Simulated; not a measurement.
**A sheet of HfSeS under strain**

A free-standing layer, 3 atoms in a cell of 3.675 × 3.675 Å at 120° (1T type), 3.04 Å between its outer nuclei, built from a prototype, its stability not tested in these runs. The program: PBE+D3(BJ), PAW, 420 eV, 9×9×1 mesh. It is strained by x per cent equally along both axes, atoms relaxed; y is the tensile stress along x per length. The small cell can't ripple, as a free sheet would under compression.

```
x (%) y (N/m)
 -4.0    -4.36
 -2.0    -2.00
  0.0     0.00
  2.0     1.69
  4.0     3.10
  7.0        ?
```

Fit y = c1 x + c2 x² to the other rows, give the stiffness, and predict the missing row.

Least squares on the rows shown. y = 0.9305 x − 0.03934 x². The stiffness C11 + C12 is 100 c1 = 93 N/m, and the parabola would peak at x = 12 %, far outside the rows, so that is no strength. At x = 7.0 the fit asked for gives 4.59 N/m. The run gave 4.79 N/m, so the fit is 0.20 N/m too low, 2.2 % of the span of the series, against an rms of 0.01 N/m on the fitted rows. The row lies outside the fitted range. With a term in x³ added, a fit to the same known rows predicts 4.79 N/m, so most of the miss is curvature that the known rows already hold.

Spin–orbit coupling is left out, which can shift energies with elements as heavy as these.

Wall times with 3 atoms in the input, where recorded: PBE+D3(BJ) cell relaxation, 92 s; PBE+D3(BJ) relaxation (5 runs), 85 s to 1.8 min each. They ran on one thread (processor not recorded). Launch command: `dft run input.yaml --threads 1 --pin off --max-ram 3072MiB --backend cpu --events-out ev --progress --plain --runs-dir out`. Each time covers all that its run computed. The program was a development build.
